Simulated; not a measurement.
Two states of Sr₂Ni₂O₃

```yaml
crystal:
  lattice:
    - [3.56683, 0.00830, 0.00772]
    - [1.76446, -8.18792, -0.01827]
    - [-0.00844, -0.01059, -3.92877]
  atoms:
    - { symbol: Sr, position: [0.31767, 0.34417, 0.74964] }
    - { symbol: Sr, position: [0.64470, 0.65788, 0.26418] }
    - { symbol: Ni, position: [0.09144, 0.87782, 0.73294] }
    - { symbol: Ni, position: [0.89910, 0.09743, 0.20326] }
    - { symbol: O, position: [0.96386, 0.10212, 0.75204] }
    - { symbol: O, position: [0.09175, 0.89460, 0.21270] }
    - { symbol: O, position: [0.79783, 0.34353, 0.27662] }
```

Level: PBE, with U_eff = 6.48 eV on Ni d (all-electron-ortho-atomic projectors); 420 eV; 5×3×5 (shifted by 0.5, 0, 0.5 steps) mesh; cold occupations (width 0.0671 eV); the program, fixed geometry.

State A: no moments (no spin polarisation). State B: Ni3 up (collinear spin).

Task: Which state is lower, and how do they differ?

Result: State B is lower by 73.9 meV an atom at zero smearing.

```json
{"state": "A", "free energy (meV/atom)": "73.9", "largest moment in a small sphere (μB)": "0.00", "net moment (μB/cell)": "0.00", "gap on mesh (eV)": "0.29", "pressure (GPa)": "3.4", "largest force (eV/Å)": "5.10"}
{"state": "B", "free energy (meV/atom)": "0.0", "largest moment in a small sphere (μB)": "0.71", "net moment (μB/cell)": "0.32", "gap on mesh (eV)": "metal", "pressure (GPa)": "6.0", "largest force (eV/Å)": "5.21"}
```

Origin: a cell with a point defect, so it need not be a known compound. Caveats: another magnetic order, which this cell may not hold, can open a gap; the k mesh is coarse if the cell is a metal; atoms or cell far from equilibrium; an odd or shifted mesh can miss the band edges, so this level's true gap may be smaller.

Cost: of two timed runs behind this (inputs of 7 atoms), the shorter took 60 s of wall time and the longer 5.6 min, on one thread (processor not recorded). The program was a development build.
